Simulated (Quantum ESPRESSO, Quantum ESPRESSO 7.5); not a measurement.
# 2H-MoTe2, 2 layers, AA' stacking, stepped through the field along the normal

Wanted: a table for 2H-MoTe2, 2 layers, AA' stacking against the field along the normal, and what can be fitted to it.

Calculated with Quantum ESPRESSO 7.5; plane-wave DFT, PBE, GBRV ultrasoft pseudopotentials (geometry by pw.x at PBE-D3(BJ), GBRV ultrasoft).

## 1. The structure

The cell holds 6 atoms: 4 Te and 2 Mo. Its edges and angles: a = 3.550 Å, b = 3.550 Å, c = 27.748 Å, α = 90.0°, β = 90.0°, γ = 120.0°. It derives from MoTe2. Vacuum lies along c.

Set-up: Cell and atoms are relaxed without a field with a D3(BJ) correction and then held. Sawtooth field with dipole correction, 17 Å of vacuum in the starting cell, Fermi-Dirac smearing of 0.002 Ry; bands along a path at each field.

Members -0.05, 0.1, -0.1, 0.2, -0.2, 0.3 and -0.3 took the same steps and show in the table alone.

## 2. Relaxing cell and ions of the reference

What the set-up leaves free in this member is relaxed.

The input, ref.relax.in:

```
&control
  prefix = 'ref.relax'
  outdir = './out'
  pseudo_dir = './pseudo'
  nstep = 80
  forc_conv_thr = 0.0004
  calculation = 'vc-relax'
  etot_conv_thr = 1e-06
/
&system
  ibrav = 0
  nat = 6
  ntyp = 2
  ecutwfc = 50
  ecutrho = 250
  vdw_corr = 'grimme-d3'
  dftd3_version = 4
  occupations = 'smearing'
  smearing = 'fd'
  degauss = 0.004
/
&electrons
  conv_thr = 1e-09
  mixing_beta = 0.4
  electron_maxstep = 120
  mixing_mode = 'plain'
/
&ions
/
&cell
  cell_dofree = '2Dxy'
  press_conv_thr = 0.3
/
ATOMIC_SPECIES
  Te  127.6000  te_pbe_v1.uspp.F.UPF
  Mo  95.9500  mo_pbe_v1.uspp.F.UPF
CELL_PARAMETERS angstrom
  3.55000000000000 0.00000000000000 0.00000000000000
  -1.77500000000000 3.07439018343476 0.00000000000000
  0.00000000000000 0.00000000000000 27.74820526129667
ATOMIC_POSITIONS crystal
  Te  0.333333333300 0.666666666700 0.306326118030
  Mo  0.000000000000 0.000000000000 0.374332365553
  Te  0.333333333300 0.666666666700 0.442338613077
  Te  0.000000000000 0.000000000000 0.557661386923
  Mo  0.333333333300 0.666666666700 0.625667634447
  Te  0.000000000000 0.000000000000 0.693673881970
K_POINTS automatic
  12 12 1 0 0 0
```

Launch:

```bash
$ OMP_NUM_THREADS=1 mpirun -n 4 pw.x -nk 4 -in ref.relax.in > ref.relax.out
```

Log:

```text
Program PWSCF v.7.5 starts
[citation notice left out]

     Parallel version (MPI & OpenMP), running on       4 processor cores
     Number of MPI processes:                 4
     Threads/MPI process:                     1

     MPI processes distributed on     1 nodes
[...]
Current dimensions of program PWSCF are:
     Max number of different atomic species (ntypx) = 10
     Max number of k-points (npk) =  40000
     Max angular momentum in pseudopotentials (lmaxx) =  4
     Message from routine setup:
     using ibrav=0 with symmetry is DISCOURAGED, use correct ibrav instead

     K-points division:     npool     =       4
     Subspace diagonalization in iterative solution of the eigenvalue problem:
     a serial algorithm will be used

     G-vector sticks info
     --------------------
     sticks:   dense  smooth     PW     G-vecs:    dense   smooth      PW
     Sum         769     613    187               136331    97257   15723

     Using Slab Decomposition

     bravais-lattice index     =            0
     lattice parameter (alat)  =       6.7085  a.u.
     unit-cell volume          =    2043.7080 (a.u.)^3
     number of atoms/cell      =            6
     number of atomic types    =            2
     number of electrons       =        52.00
     number of Kohn-Sham states=           31
     kinetic-energy cutoff     =      50.0000  Ry
     charge density cutoff     =     250.0000  Ry
     scf convergence threshold =      1.0E-09
     mixing beta               =       0.4000
     number of iterations used =            8  plain     mixing
     energy convergence thresh.=      1.0E-06
     force convergence thresh. =      4.0E-04
     press convergence thresh. =      3.0E-01
     Exchange-correlation= SLA  PW   PBE  PBE
                           (   1   4   3   4   0   0   0)
     nstep                     =           80

     celldm(1)=   6.708528  celldm(2)=   0.000000  celldm(3)=   0.000000
     celldm(4)=   0.000000  celldm(5)=   0.000000  celldm(6)=   0.000000

     crystal axes: (cart. coord. in units of alat)
               a(1) = (   1.000000   0.000000   0.000000 )
               a(2) = (  -0.500000   0.866025   0.000000 )
               a(3) = (   0.000000   0.000000   7.816396 )

     reciprocal axes: (cart. coord. in units 2 pi/alat)
               b(1) = (  1.000000  0.577350 -0.000000 )
               b(2) = (  0.000000  1.154701  0.000000 )
               b(3) = (  0.000000 -0.000000  0.127936 )

     PseudoPot. # 1 for Te read from file:
     ./pseudo/te_pbe_v1.uspp.F.UPF
     Pseudo is Ultrasoft + core correction, Zval =  6.0
     Generated by new atomic code, or converted to UPF format
     Using radial grid of  891 points,  5 beta functions with:
                l(1) =   0
                l(2) =   0
                l(3) =   1
                l(4) =   1
                l(5) =   2
     Q(r) pseudized with  6 coefficients,  rinner =    1.800   1.800   1.800
                                                       1.800   1.800

     PseudoPot. # 2 for Mo read from file:
     ./pseudo/mo_pbe_v1.uspp.F.UPF
     Pseudo is Ultrasoft + core correction, Zval = 14.0
     Generated by new atomic code, or converted to UPF format
     Using radial grid of  889 points,  6 beta functions with:
                l(1) =   0
                l(2) =   0
                l(3) =   1
                l(4) =   1
                l(5) =   2
                l(6) =   2
     Q(r) pseudized with  6 coefficients,  rinner =    1.000   1.000   1.000
                                                       1.000   1.000

     atomic species   valence    mass     pseudopotential
     Te                6.00   127.60000     Te( 1.00)
     Mo               14.00    95.95000     Mo( 1.00)

     12 Sym. Ops., with inversion, found ( 6 have fractional translation)

   Cartesian axes

     site n.     atom                  positions (alat units)
         1        Te     tau(   1) = (  -0.0000000   0.5773503   2.3943662  )
         2        Mo     tau(   2) = (   0.0000000   0.0000000   2.9259299  )
         3        Te     tau(   3) = (  -0.0000000   0.5773503   3.4574937  )
         4        Te     tau(   4) = (   0.0000000   0.0000000   4.3589021  )
         5        Mo     tau(   5) = (  -0.0000000   0.5773503   4.8904659  )
         6        Te     tau(   6) = (   0.0000000   0.0000000   5.4220297  )

     --------------------------------------------
     DFT-D3 Dispersion Correction (3-body terms):
     --------------------------------------------
       Reference C6 values for interpolation:

         atom   Coordination number   C6
         Mo         0.000          1691.79
         Mo         1.942          1004.01
         Mo        11.056           674.22
         Te         0.000           851.07
         Te         0.981           850.20
         Te         1.964           837.16

       Values used:

         atom   Coordination number  R0_AB[au]  C6      C8
         Te         4.400            3.676    837.16  84978.05
         Mo         7.304            3.547    674.22  77634.20
         Te         4.721            3.676    837.16  84978.05
         Te         4.721            3.676    837.16  84978.05
         Mo         7.304            3.547    674.22  77634.20
         Te         4.400            3.676    837.16  84978.05

         Molecular C6 ( Ry / a.u.^6 ) =     28103.30

     number of k points=    19  Fermi-Dirac smearing, width (Ry)=  0.0040
                       cart. coord. in units 2pi/alat
        k(    1) = (   0.0000000   0.0000000   0.0000000), wk =   0.0138889
        k(    2) = (   0.0000000   0.0962250   0.0000000), wk =   0.0833333
        k(    3) = (   0.0000000   0.1924501   0.0000000), wk =   0.0833333
        k(    4) = (   0.0000000   0.2886751   0.0000000), wk =   0.0833333
        k(    5) = (   0.0000000   0.3849002   0.0000000), wk =   0.0833333
        k(    6) = (   0.0000000   0.4811252   0.0000000), wk =   0.0833333
        k(    7) = (   0.0000000  -0.5773503   0.0000000), wk =   0.0416667
        k(    8) = (   0.0833333   0.1443376   0.0000000), wk =   0.0833333
        k(    9) = (   0.0833333   0.2405626   0.0000000), wk =   0.1666667
        k(   10) = (   0.0833333   0.3367877   0.0000000), wk =   0.1666667
[...]
k(   19) = (   0.3333333   0.5773503   0.0000000), wk =   0.0277778

     Dense  grid:   136331 G-vectors     FFT dimensions: (  36,  36, 270)

     Smooth grid:    97257 G-vectors     FFT dimensions: (  36,  36, 240)

     Estimated max dynamical RAM per process >     245.98 MB

[...]
atom    2 type  2   force =     0.00000000   -0.00000000    0.00045941
     atom    3 type  1   force =     0.00000000    0.00000000   -0.01339317
     atom    4 type  1   force =    -0.00000000   -0.00000000    0.01339317
     atom    5 type  2   force =    -0.00000000   -0.00000000   -0.00045941
     atom    6 type  1   force =     0.00000000    0.00000000   -0.01393608

     Total force =     0.027342     Total SCF correction =     0.000077

     Computing stress (Cartesian axis) and pressure

     negative rho (up, down):  2.837E-03 0.000E+00
          total   stress  (Ry/bohr**3)                   (kbar)     P=       -9.58
  -0.00004664   0.00000000  -0.00000000           -6.86        0.00       -0.00
   0.00000000  -0.00004664  -0.00000000            0.00       -6.86       -0.00
   0.00000000   0.00000000  -0.00010214            0.00        0.00      -15.02

     Energy error            =      4.5E-03 Ry
     Gradient error          =      1.4E-02 Ry/Bohr
     Cell gradient error     =      6.9E+00 kbar

     number of scf cycles    =   3
     number of bfgs steps    =   2

     enthalpy           old  =    -384.9657261757 Ry
     enthalpy           new  =    -384.9702062124 Ry

     CASE: enthalpy          _new < enthalpy          _old

     new trust radius        =       0.0433712822 bohr
     new conv_thr            =       0.0000000003 Ry

     new unit-cell volume =   1999.18453 a.u.^3 (   296.24858 Ang^3 )
     density =      3.93655 g/cm^3

CELL_PARAMETERS (angstrom)
   3.511117594  -0.000000000   0.000000000
  -1.755558797   3.040717032   0.000000000
   0.000000000   0.000000000  27.748205261

ATOMIC_POSITIONS (crystal)
Te               0.3333333333        0.6666666667        0.3086884397
Mo              -0.0000000000       -0.0000000000        0.3743025982
Te               0.3333333333        0.6666666667        0.4400510368
Te              -0.0000000000       -0.0000000000        0.5599489632
Mo               0.3333333333        0.6666666667        0.6256974018
Te               0.0000000000        0.0000000000        0.6913115603

[...]
NEW-OLD atomic charge density approx. for the potential
     New effective cutoffs (rho, wfc):  255.10   51.10

     negative rho (up, down):  2.742E-03 0.000E+00

     total cpu time spent up to now is      227.9 secs

     per-process dynamical memory:   141.1 Mb

[...]
!    total energy              =    -384.97161992 Ry
[...]
Total force =     0.002037     Total SCF correction =     0.000071
[...]
number of bfgs steps    =   3
[...]
new trust radius        =       0.0034947475 bohr
[...]
!    total energy              =    -384.97163331 Ry
[...]
Total force =     0.001525     Total SCF correction =     0.000008
[...]
number of bfgs steps    =   4
[...]
new trust radius        =       0.0016491645 bohr
[...]
!    total energy              =    -384.97163814 Ry
[...]
Total force =     0.001653     Total SCF correction =     0.000014
[...]
number of bfgs steps    =   5
[...]
WARNING: bfgs curvature condition failed, Theta= 0.994
     new trust radius        =       0.0018140810 bohr
[...]
!    total energy              =    -384.97173290 Ry
[...]
Total force =     0.001826     Total SCF correction =     0.000007
[...]
number of bfgs steps    =  14
[...]
new trust radius        =       0.0192202263 bohr
[...]
Self-consistent Calculation

     iteration #  1     ecut=    50.00 Ry     beta= 0.40
     Davidson diagonalization with overlap
     ethr =  1.00E-06,  avg # of iterations =  6.6

     Threshold (ethr) on eigenvalues was too large:
     Diagonalizing with lowered threshold

     Davidson diagonalization with overlap
     ethr =  7.77E-08,  avg # of iterations =  4.1

     negative rho (up, down):  2.896E-03 0.000E+00

     total cpu time spent up to now is      969.4 secs

     total energy              =    -384.97173360 Ry
     estimated scf accuracy    <       0.00008476 Ry

[...]
iteration # 12     ecut=    50.00 Ry     beta= 0.40
[...]
negative rho (up, down):  2.896E-03 0.000E+00

[...]
End of self-consistent calculation

          k = 0.0000 0.0000 0.0000 ( 12173 PWs)   bands (ev):

   -58.1159 -58.1159 -32.2770 -32.2770 -32.1440 -32.1440 -32.1440 -32.1440
   -10.2264 -10.0118  -9.3237  -9.0334  -2.8863  -2.1414   0.1259   0.9855
     0.9855   0.9937   0.9937   1.3739   1.7521   1.7521   1.7754   1.7754
     1.9347   2.7604   5.6374   5.6374   5.7354   5.7354   5.9050

          k = 0.0000 0.0970 0.0000 ( 12249 PWs)   bands (ev):

   -58.1153 -58.1153 -32.2752 -32.2752 -32.1527 -32.1527 -32.1461 -32.1461
   -10.1291  -9.9151  -9.2516  -8.9669  -2.7807  -2.0375   0.0540   0.7571
     0.7743   1.0632   1.0754   1.0827   1.6176   1.6453   1.7290   1.8756
     1.9732   2.7078   5.2657   5.3333   5.4128   5.4824   5.5827

          k = 0.0000 0.1941 0.0000 ( 12291 PWs)   bands (ev):

   -58.1136 -58.1136 -32.2703 -32.2703 -32.1763 -32.1762 -32.1516 -32.1516
    -9.8457  -9.6347  -9.0422  -8.7746  -2.4864  -1.7550  -0.1661   0.1448
     0.1936   0.5399   1.2692   1.3008   1.3045   1.3337   1.5495   1.8514
     1.9439   2.3692   4.5372   4.6626   4.7958   4.9695   5.1432

          k = 0.0000 0.2911 0.0000 ( 12261 PWs)   bands (ev):

   -58.1112 -58.1112 -32.2635 -32.2635 -32.2082 -32.2082 -32.1592 -32.1592
    -9.4049  -9.2023  -8.7190  -8.4822  -2.1001  -1.4411  -0.7464  -0.5969
    -0.4992  -0.1786   0.9096   0.9575   1.1625   1.5693   1.6000   1.6452
     1.7577   1.8740   3.9939   4.2683   4.6522   4.7315   4.8547

          k = 0.0000 0.3881 0.0000 ( 12215 PWs)   bands (ev):

   -58.1088 -58.1088 -32.2568 -32.2568 -32.2400 -32.2400 -32.1667 -32.1667
    -8.8690  -8.6867  -8.3341  -8.1455  -2.0563  -1.7970  -1.4616  -1.1733
    -0.9933  -0.6527   0.5824   0.6378   0.8591   1.2232   1.5617   1.6918
     1.9265   2.0134   3.9398   4.2292   4.2894   4.4395   5.0372

          k = 0.0000 0.4852 0.0000 ( 12185 PWs)   bands (ev):

   -58.1070 -58.1070 -32.2632 -32.2631 -32.2518 -32.2518 -32.1722 -32.1722
    -8.3666  -8.2258  -7.9889  -7.8670  -2.6952  -2.5127  -1.9262  -1.8045
    -1.0114  -0.5896   0.3668   0.4268   0.7660   1.0008   1.6386   1.7705
     2.1598   2.3040   4.1072   4.1300   4.1844   4.3573   5.3761

[...]
the Fermi energy is     3.1599 ev

!    total energy              =    -384.97176356 Ry
     estimated scf accuracy    <          1.4E-11 Ry
     smearing contrib. (-TS)   =      -0.00000295 Ry
     internal energy E=F+TS    =    -384.97176061 Ry

     The total energy is F=E-TS. E is the sum of the following terms:
     one-electron contribution =   -2403.72267056 Ry
     hartree contribution      =    1208.92772834 Ry
     xc contribution           =     -96.67911509 Ry
     ewald contribution        =     906.69965398 Ry
     DFT-D3 Dispersion         =      -0.19735729 Ry

     convergence has been achieved in  12 iterations

     negative rho (up, down):  2.896E-03 0.000E+00

     Forces acting on atoms (cartesian axes, Ry/au):

     atom    1 type  1   force =     0.00000000    0.00000000   -0.00077177
     atom    2 type  2   force =     0.00000000    0.00000000    0.00051042
     atom    3 type  1   force =     0.00000000    0.00000000    0.00068798
     atom    4 type  1   force =     0.00000000    0.00000000   -0.00068798
     atom    5 type  2   force =    -0.00000000    0.00000000   -0.00051042
     atom    6 type  1   force =    -0.00000000   -0.00000000    0.00077177

     Total force =     0.001631     Total SCF correction =     0.000023

     Computing stress (Cartesian axis)
```

Elapsed: 23 min, on 4 MPI ranks of Arm Neoverse V1, shared host; peak memory 1.1 GiB.

Step by step:

| step | energy less that of the first step (eV) | largest force (eV/Å) | volume (Å³) |
| --- | --- | --- | --- |
| 1 | 0.0000 | 0.9856 | 302.85 |
| 2 | -0.0894 | 0.6966 | 300.73 |
| 3 | -0.1504 | 0.3583 | 298.47 |
| 4 | -0.1696 | 0.0276 | 296.25 |
| 5 | -0.1698 | 0.0221 | 296.48 |
| 6 | -0.1698 | 0.0270 | 296.59 |
| 7 | -0.1699 | 0.0285 | 296.71 |
| 8 | -0.1700 | 0.0273 | 296.88 |
| 9 | -0.1702 | 0.0234 | 297.09 |
| 10 | -0.1703 | 0.0161 | 297.36 |
| 11 | -0.1704 | 0.0231 | 297.69 |
| 12 | -0.1705 | 0.0258 | 297.80 |
| 13 | -0.1706 | 0.0271 | 297.88 |
| 14 | -0.1708 | 0.0273 | 297.92 |
| 15 | -0.1711 | 0.0250 | 297.92 |
| 16 | -0.1715 | 0.0198 | 297.81 |
| 17 | -0.1717 | 0.0150 | 297.55 |
| 18 | -0.1718 | 0.0082 | 297.42 |
| 19 | -0.1718 | 0.0006 | 297.31 |
| 20 | -0.1718 | 0.0001 | 297.30 |
| 21 | -0.1715 | 0.0025 | 297.30 |

| cell as run | before | after | change |
| --- | --- | --- | --- |
| a (Å) | 3.550 | 3.517 | -0.9 % |
| b (Å) | 3.550 | 3.517 | -0.9 % |

The atoms that moved most (Å, along periodic axes as changes of fractional coordinates times the final cell, across vacuum about the mean position):

| atom | dx | dy | dz | length |
| --- | --- | --- | --- | --- |
| Te6 | 0.000 | 0.000 | -0.109 | 0.109 |
| Te1 | 0.000 | 0.000 | 0.109 | 0.109 |
| Mo2 | 0.000 | 0.000 | 0.041 | 0.041 |
| Mo5 | 0.000 | 0.000 | -0.041 | 0.041 |
| Te3 | 0.000 | 0.000 | -0.025 | 0.025 |
| Te4 | 0.000 | 0.000 | 0.025 | 0.025 |

Final coordinates:

```xyz
6
Lattice="3.5174 0.0000 0.0000 -1.7587 3.0461 0.0000 0.0000 0.0000 27.7482" Properties=species:S:1:pos:R:3
Te    0.0000    2.0307    8.6091
Mo    0.0000    0.0000   10.4280
Te    0.0000    2.0307   12.2494
Te    0.0000    0.0000   15.4988
Mo    0.0000    2.0307   17.3202
Te    0.0000    0.0000   19.1391
```

 The last row is no step: it is a fresh SCF in the final cell with a new plane-wave basis, +0 meV from the row before.

Read from the output:

- free energy: -5237.8076 eV
- Fermi energy: 3.176 eV

(Continued in part 2 of 4.)

[Logs are printed without paths, hosts, clocks, repeated set-up lines and the standing remarks that a program may print on its own settings, such as how far it seeks lower states.]

[Hosts, paths, dates, database ids (printed as entryN), source tags and the programs' standing remarks are cut or masked in the printed files.]

[Maps of the electrostatic potential energy from the unnamed code leave out the sawtooth potential of an applied field or a dipole correction, so their vacuum need not be flat; planar profiles and work functions include it.]
